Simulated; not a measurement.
What a trial cell of CaTi3 relaxes into

These are results of DFT PBE, scalar-relativistic, plane waves, PAW, not measurements.

The start puts CaTi3 on the TiAl3 (D0_22) structure type (I4/mmm, No. 139), with Ca in place of Ti, Ti in place of Al, at a guessed volume.

The final relaxation ran on this input, with the default PAW datasets:

```yaml
crystal:
  lattice:
    - [-2.1923581102, 2.1923581102, 4.2869987329]
    - [2.1923581102, -2.1923581102, 4.2869987329]
    - [2.1923581102, 2.1923581102, -4.2869987329]
  atoms:
    - { symbol: Ca, position: [0.0, 0.0, 0.0] }
    - { symbol: Ti, position: [0.5, 0.5, 0.0] }
    - { symbol: Ti, position: [0.25, 0.75, 0.5] }
    - { symbol: Ti, position: [0.75, 0.25, 0.5] }
basis:
  ecutwfc: 420
kpoints:
  mp_grid: { grid: [14, 14, 14] }
hamiltonian:
  xc: pbe
scf:
  occupations: { method: gaussian, width: 0.1 }
output:
  forces: true
  stress: true
  eigenvalues: true
relax:
  adjacent_minimum: "off"
  f_tol: 0.01
  max_steps: 80
  cell: { stress_tol: 0.05 }
```

Launched as:

```bash
dft run input.yaml --threads 1 --pin off --max-ram 2560MiB --backend cpu --events-out ev --progress --plain --runs-dir out
```

It took 2.6 min on 1 thread of Arm Neoverse V1 (shared host), peak memory 0.69 GiB.

The program printed at the end:

```
SCF converged after 8 iterations
Free energy (F): -9313.783429 eV
Harris-Foulkes:  -9313.783429 eV  (|F-HF|=0.00e0)
Internal energy: -9313.758102 eV  (E = F + TS)
E sigma→0 (E₀):  -9313.770766 eV
Entropy (-TS):   -0.025327 eV (-6.332 meV/atom)
Fermi energy:    10.992946 eV
--- Per-component energies (eV) ---
  E_band       = -657.103740
  E_kinetic    = 1093.948494
  E_local      = -3364.151820  (includes V_loc(G=0)·N_el)
  E_nonlocal   = 91.354038
  E_hartree    = 1317.179734
  E_xc         = -427.885663
  E_vxc        = -534.643947  (∫ρ·V_xc dr)
  E_paw        = -4001.699438  (= ΣΔE_a)
  E_vpaw       = -577.970353  (= ΣTr[D̂ρ^β])
  E_aug_tail   = 0.000379  (compensation charges beyond the density's cutoff)
  E_ewald      = -4022.503827
  E_smearing   = -0.025327  (= −TS)
  E_closure    =  0.000000  (closes the sum)
  Σ components = -9313.783429   (vs F -9313.783429, Δ=0.00e0)
--- Forces (eV/Å), atoms counted from 1 ---
  atom   1  Ca     0.00000000     0.00000000     0.00000000
  atom   2  Ti     0.00000000     0.00000000     0.00000000
  atom   3  Ti     0.00000000     0.00000000     0.00000000
  atom   4  Ti     0.00000000     0.00000000     0.00000000
  max |Σ_I F_I| component: 6.11e-28 eV/Å
--- Stress (GPa, compression-positive) ---
       -0.000318       0.000000       0.000000
        0.000000      -0.000318       0.000000
        0.000000       0.000000      -0.000393
  P = ⅓ Tr σ = -0.0003 GPa (-0.003 kbar)
--- Relaxed structure (3 steps of the walk, 3 accepted, 1 SCFs on fresh bases) ---
  F+E_penalty+E_count = -9313.78342919 eV   max|allowed force component| = 6.939e-18 eV/Å   (the final SCF, on the basis selected at the relaxed cell)
  cell:  # Å, volume = 82.5111 Å³
    - [-2.195908, 2.195908, 4.277834]
    - [2.195908, -2.195908, 4.277834]
    - [2.195908, 2.195908, -4.277834]
  atoms:
    - { symbol: Ca, position: [0.000000, 0.000000, 0.000000] }
    - { symbol: Ti, position: [0.500000, 0.500000, 0.000000] }
    - { symbol: Ti, position: [0.250000, 0.75, 0.5] }
    - { symbol: Ti, position: [0.75, 0.250000, 0.5] }
```

Total energies depend on the potentials used, so only differences within one code and one set of settings carry meaning.

The result has space group I4/mmm (No. 139). Around Ca lie 12 Ti at 3.07–3.11 Å; Ti on Wyckoff site b (1 atom of the primitive cell) is coordinated by 8 Ti at 3.07 Å and 4 Ca at 3.11 Å; Ti on Wyckoff site d (2 atoms of the primitive cell) has 4 Ca at 3.07 Å and 8 Ti at 3.07–3.11 Å.

Against the elements it lies at 0.52 eV/atom. Formation energies are uncorrected and refer to the elements' standard structures at the same level.

For metals, differences of a few meV/atom aren't resolved.

A structure relaxed within its symmetry needn't be a true minimum.